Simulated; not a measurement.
Settings compared: FeHPb₂

The input file (plane waves):

```yaml
crystal:
  lattice:
    - [4.138534, 0.0, 0.0]
    - [2.069267, -8.397998, 0.0]
    - [0.0, 0.0, -5.200041]
  atoms:
    - { symbol: Pb, position: [0.074, 0.852, 0.718] }
    - { symbol: Pb, position: [0.926, 0.148, 0.218] }
    - { symbol: Pb, position: [0.294, 0.412, 0.736] }
    - { symbol: Pb, position: [0.706, 0.588, 0.236] }
    - { symbol: Fe, position: [0.678, 0.644, 0.75] }
    - { symbol: Fe, position: [0.322, 0.356, 0.25] }
    - { symbol: H, position: [0.523, 0.954, 0.542] }
    - { symbol: H, position: [0.477, 0.046, 0.042] }
  symmetry: { tolerance: 0.0003 }
kpoints:
  mp_grid: { grid: [5, 5, 4], shift: [0, 0, 0] }
magnetization:
  spin_polarized: false
scf:
  occupations: { method: gaussian, width: 0.0159 }
hamiltonian:
  pseudopotentials: { kind: paw }
  xc: pbesol
basis:
  ecutwfc: 420
output:
  forces: true
  stress: true
  eigenvalues: true
```

Run with:

```bash
dft run input.yaml --threads 1 --pin off --max-ram 2560MiB --backend cpu --events-out ev --progress --plain --runs-dir out
```

Origin of the cell: a known structure type with other elements, at an estimated volume, so it need not be a known compound.

Output of this run (shortened):

```
SCF iter   1: F=—  HF=-55941.528889 eV  Δρ=1.36e-2  dr2=3.05e-1
SCF iter   2: F=—  HF=-55941.546413 eV  Δρ=2.20e-2  dr2=5.97e-1  defer=66
SCF iter   3: F=—  HF=-55941.489997 eV  Δρ=7.52e-3  dr2=1.36e-1  defer=66
SCF iter   4: F=—  HF=-55941.482645 eV  Δρ=5.93e-3  dr2=8.62e-2  defer=66
SCF iter   5: F=—  HF=-55941.476612 eV  Δρ=5.34e-3  dr2=5.18e-2  defer=66
[… 3 lines left out …]
SCF iter   9: F=—  HF=-55941.472695 eV  Δρ=2.20e-4  dr2=4.48e-5  defer=66
SCF iter  10: F=—  HF=-55941.472710 eV  Δρ=7.93e-5  dr2=7.75e-6  defer=66
SCF iter  11: F=—  HF=-55941.472709 eV  Δρ=3.49e-5  dr2=1.08e-6  defer=66
SCF iter  12: F=—  HF=-55941.472709 eV  Δρ=1.08e-5  dr2=2.02e-7  defer=66
SCF iter  13: F=-55941.472709 eV  HF=-55941.472709 eV  Δρ=2.72e-6  dr2=9.26e-9
SCF 1 converged in 13 iterations: F = -55941.472709 eV  dr2 = 9.26e-9
SCF converged after 13 iterations
Free energy (F): -55941.472709 eV
Harris-Foulkes:  -55941.472709 eV  (|F-HF|=3.43e-9)
Internal energy: -55941.469647 eV  (E = F + TS)
E sigma→0 (E₀):  -55941.471178 eV
Entropy (-TS):   -0.003063 eV (-0.383 meV/atom)
Fermi energy:    8.570631 eV
--- Per-component energies (eV) ---
  E_band       = -960.665681
  E_kinetic    = 1884.236643
  E_local      = -12744.608349  (includes V_loc(G=0)·N_el)
  E_nonlocal   = 1859.574038
  E_hartree    = 5423.722951
  E_xc         = -1117.231768
  E_vxc        = -843.424150  (∫ρ·V_xc dr)
  E_paw        = -43708.198595  (= ΣΔE_a)
  E_vpaw       = -1963.892568  (= ΣTr[D̂ρ^β])
  E_aug_tail   = 0.000159  (compensation charges beyond the density's cutoff)
  E_ewald      = -7539.571596
  E_core_change = 0.606870  (= ΣΔE_core)
  E_smearing   = -0.003063  (= −TS)
  Σ components = -55941.472709   (vs F -55941.472709, Δ=0.00e0)
--- Forces (eV/Å), atoms counted from 1 ---
  atom   1  Pb     0.000000    -0.236955    -0.070234
  atom   2  Pb     0.000000     0.236955    -0.070234
  atom   3  Pb     0.000000    -0.121887    -0.279353
  atom   4  Pb     0.000000     0.121887    -0.279353
  atom   5  Fe     0.000000     0.135202     0.571226
  atom   6  Fe     0.000000    -0.135202     0.571226
  atom   7  H      0.000000     0.451861    -0.221653
  atom   8  H      0.000000    -0.451861    -0.221653
  max |Σ_I F_I| component: 2.74e-5 eV/Å
--- Stress (GPa, compression-positive) ---
       -8.972031       0.000000       0.000000
        0.000000      -5.939379       0.000000
        0.000000       0.000000      -5.940971
  P = ⅓ Tr σ = -6.9508 GPa (-69.508 kbar)
```

The same input was run again with these changes:

1. `scf.occupations.method` gaussian → methfessel_paxton; `scf.occupations.width` 0.0159 → 0.05; `basis.xc_grid` default → 3
2. `kpoints.mp_grid.grid` [5, 5, 4] → [2, 2, 2]; `scf.mixing.algorithm` default → msr1; `scf.mixing.beta` default → 0.1; `scf.mixing.ndim` default → 2; `hamiltonian.xc` pbesol → revpbe
3. `scf.initial_density.chi_scale` default → 0.3; `hamiltonian.dispersion` default → d4; `crystal.symmetry` { tolerance: 0.0003 } → { detect: false }
4. `hamiltonian.dispersion` default → d4

```
 run        end  SCF iterations  P (GPa)  max force component (eV/Å)  moment (μB)  ΔE(σ→0) (meV/atom)
base  converged              13    -6.95                       0.571            –                   0
   1  converged              12    -6.95                       0.568            –               -0.17
   2  converged              59    -3.02                       0.494            –                   –
   3  converged              20    -7.81                       0.569            –                   –
   4  converged              13    -7.81                       0.569            –                   –
```

Energies are compared only where functional, datasets, charge and starting cell are the same.

Not properties of the system: run 2 (too coarse or loose: `kpoints.mp_grid.grid` = [2, 2, 2]).

Caveats of the base run: no spin polarisation, so a magnetic state may lie lower; no spin-orbit coupling, though heavy elements are present; the k mesh is coarse if the cell is a metal.

Run 2: forces of this functional can be a tenth off on datasets made under PBE.

Time of the base run: 18 s of wall time on 1 CPU thread(s) of a shared host, from the program's own first density.
